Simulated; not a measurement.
Theory: DFT PBE, scalar-relativistic, plane waves, PAW. Cutoff 420 eV, Γ-centred meshes of about 0.25 Å⁻¹ or finer for metals and 0.3 Å⁻¹ for insulators (2π included), Gaussian smearing. No spin polarisation.

These are static total energies at zero pressure.

Two forms of YPt₂ were relaxed alike.

A.

Space group P6/mmm (No. 191). a = 4.440 Å, b = 4.440 Å, c = 3.691 Å, α = 90.00°, β = 90.00°, γ = 120.00°
| atom | site | symmetry | x | y | z |
| --- | --- | --- | --- | --- | --- |
| Y | 1a | 6/mmm | 0.0000 | 0.0000 | 0.0000 |
| Pt | 2d | -6m2 | 0.3333 | 0.6667 | 0.5000 |

B.

Space group Cmmm (No. 65). a = 4.189 Å, b = 13.113 Å, c = 4.083 Å, α = 90.00°, β = 90.00°, γ = 90.00°
```tsv
atom	site	symmetry	x	y	z
Y	4j	m2m	0.0000	0.1518	0.5000
Pt	4i	m2m	0.0000	0.3352	0.0000
Pt	2c	mmm	0.5000	0.0000	0.5000
Pt	2a	mmm	0.0000	0.0000	0.0000
```

Question: Which would you expect to be lower, and how large is the difference?

Answer: B is lower, by 110 meV/atom. A has the AlB2 type, space group P6/mmm (No. 191), 21.0 Å³/atom and no gap on its mesh; B has space group Cmmm (No. 65), 18.7 Å³/atom and no gap. Counting all near atoms (those within 1.25 times the shortest distance at each site; a plus sign parts nearer from farther groups), A has Y 12+2, Pt 3+6 and B has Y 12, Pt 12. The denser one is the lower, and pressure would at first widen the difference. In A, Y is surrounded by 12 Pt at 3.16 Å and 2 Y at 3.69 Å; around Pt lie 3 Pt at 2.56 Å and 6 Y at 3.16 Å. In B, Y has 8 Pt at 2.85–2.93 Å, 2 Pt at 3.16 Å, 2 Y at 3.32 Å and 5 Y at 3.98–4.19 Å; Pt on a site of symmetry m2m is surrounded by 4 Y at 2.93 Å, 6 Pt at 2.97–3.06 Å and 2 Y at 3.16 Å; Pt on a site of symmetry mmm has 4 Y at 2.89 Å and 8 Pt at 2.92–2.97 Å; 1 more site not described. Both come from trial cells of a structure search, whose lowest cell (cubic Laves (C15) type, Fd-3m, 19.0 Å³/atom) lies 30 meV/atom below the lower of the two. The part of the Crystallography Open Database at hand lists YPt2 in space group No. 227, which no cell shown has.

Spin–orbit coupling, which can matter for Pt, is left out. A magnetic state wasn't ruled out in cells without spin, among them P6/mmm. With atoms moved at random, B came back. A had no clear such test and can be a saddle point. Some types were kept out of the candidates beforehand, so the set may lack a known form.

Run times: 3 of the runs behind this (PBE cell relaxation; inputs of 3 to 6 atoms) took 19 to 80 s of wall time each, on one thread of Intel Xeon 6975P-C (Granite Rapids). Launch command: `dft run input.yaml --threads 1 --pin off --max-ram 2560MiB --backend cpu --events-out ev --progress --plain --runs-dir out`. The hosts were shared, and the program was a development build.
